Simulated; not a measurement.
**Polymorphs of Sn₃Ru**

All numbers below come from DFT PBE, scalar-relativistic, plane waves, PAW. All cells share a 420 eV cutoff and Γ-centred k meshes spaced at most about 0.3 Å⁻¹ (about 0.25 or finer for metals, 2π included). Spin is collinear in cells that carry moments; the others ran without spin or lost their moments.

The zero of energy is the elements' standard structures at the same level; no fitted shifts are applied. The references include grey tin.

All energies are static (0 K, no zero-point motion). Larger cells and other orderings weren't all tried, so the list isn't exhaustive. For metals, differences of a few meV/atom aren't resolved. The magnetic state reached may not be the lowest.

Invented guesses were relaxed alike, and ends that match in structure, energy and magnetic state were merged. ΔE counts from the first row. Coordination counts all near atoms (those within 1.25 times the shortest distance at each site; a plus sign parts nearer from farther groups; a slash parts the counts of unlike sites). The ends were matched against large subsets of the Crystallography Open Database and the Materials Project, so a missing match doesn't prove that a structure is unreported.

| # | reached from | type and space group | atoms | Å³/atom | coordination | ΔE (meV/atom) | gap on mesh (eV) | moments | in databases |
| --- | --- | --- | --- | --- | --- | --- | --- | --- | --- |
| 1 | DyCl3 type (Cmcm) | Cmcm (No. 63) | 8 | 21.9 | Sn 12/3+10, Ru 9 | 0 | 0.00 | none | no match |
| 2 | random cell | ReO3, Pm-3m (No. 221) | 4 | 34.4 | Sn 2, Ru 6 | 365 | 0.00 | parallel, 0.7 μB | no match |
| 3 | A15 type (Pm-3n) | A15, Pm-3n (No. 223) | 8 | 21.9 | Sn 2+12, Ru 12 | 390 | 0.00 | none | no match |
| 4 | Rb3Cd type (Fm-3m) | BiF3 (D0_3), Fm-3m (No. 225) | 4 | 21.7 | Sn 8+6, Ru 8+6 | 413 | 0.00 | none | no match |
| 5 | GeP3 type (R-3m) | R-3m (No. 166) | 4 | 22.5 | Sn 6+6, Ru 6+6 | 460 | 0.00 | none | no match |
| 6 | Fe3Pt type (P4/mmm) | P4/mmm (No. 123) | 4 | 22.0 | Sn 8+6, Ru 8+6 | 481 | 0.00 | none | no match |
| 7 | Ho3In type (Pm-3m) | Cu3Au (L1_2), Pm-3m (No. 221) | 4 | 21.9 | Sn 12, Ru 12 | 490 | 0.00 | none | no match |

The lowest: Space group Cmcm (No. 63), orthorhombic, a = 4.152 Å, b = 9.589 Å, c = 8.809 Å. Sn on a site of symmetry m2m is surrounded by 3 Ru at 2.85 Å, 2 Sn at 3.23 Å and 8 Sn at 3.43 Å; Sn on a site of symmetry m has 3 Ru at 2.82–2.94 Å, 3 Sn at 2.90–3.04 Å, 1 Sn at 3.23 Å and 5 Sn at 3.43–3.52 Å; Ru is surrounded by 9 Sn at 2.82–2.94 Å. Its energy over the elements is −0.04 eV/atom. A negative formation energy is needed for stability but isn't enough: competing phases decide. An observed structure of this formula, if there is one, may be missing.

```cif
data_structure
_symmetry_space_group_name_H-M 'P 1'
_symmetry_Int_Tables_number 1
_cell_length_a 5.2248
_cell_length_b 5.2248
_cell_length_c 8.8085
_cell_angle_alpha 90.000
_cell_angle_beta 90.000
_cell_angle_gamma 133.178
_cell_volume 175.35
loop_
_atom_site_label
_atom_site_type_symbol
_atom_site_fract_x
_atom_site_fract_y
_atom_site_fract_z
_atom_site_occupancy
Sn1 Sn 0.42589 0.57411 0.75000 1
Sn2 Sn 0.57411 0.42589 0.25000 1
Sn3 Sn 0.85629 0.14371 0.05036 1
Sn4 Sn 0.14371 0.85629 0.55036 1
Sn5 Sn 0.14371 0.85629 0.94964 1
Sn6 Sn 0.85629 0.14371 0.44964 1
Ru1 Ru 0.72261 0.27739 0.75000 1
Ru2 Ru 0.27739 0.72261 0.25000 1
```

The second: Space group Pm-3m (No. 221), cubic, a = 5.160 Å. Sn is surrounded by 2 Ru at 2.58 Å; around Ru lie 6 Sn at 2.58 Å. Counting all near atoms, the first has Sn 12/3+10, Ru 9 and the second has Sn 2, Ru 6. Cells relaxed within their symmetry can be saddle points. Some structure types and database cells were kept out of the candidates from the start, so a known form may be missing.
